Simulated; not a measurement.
## Relaxing platinum (bcc)

Computed with DFT, revPBE, plane waves (420 eV) with PAW, scalar-relativistic. (PAW data from PBE, frozen cores regenerated.)

k-point mesh 14×14×14, Fermi-Dirac smearing 0.1 eV, no spin polarisation. Cell and atoms relax.

Starting structure:

```
CELL_PARAMETERS angstrom
-1.55688 1.55688 1.55688
1.55688 -1.55688 1.55688
1.55688 1.55688 -1.55688
ATOMIC_POSITIONS crystal
Pt 0.00000 0.00000 0.00000
```

What cell does the relaxation end in?

Im-3m with a = 3.178 Å; 16.05 Å³ per atom against 15.09 at the start (6.3 %).

How much energy does the relaxation gain?

45.6 meV per atom.

The revPBE relaxation behind this took 6.6 s on 2 threads of Intel Xeon Platinum 8259CL (Skylake/Cascade Lake). The host was shared with other jobs. The program was a development build.
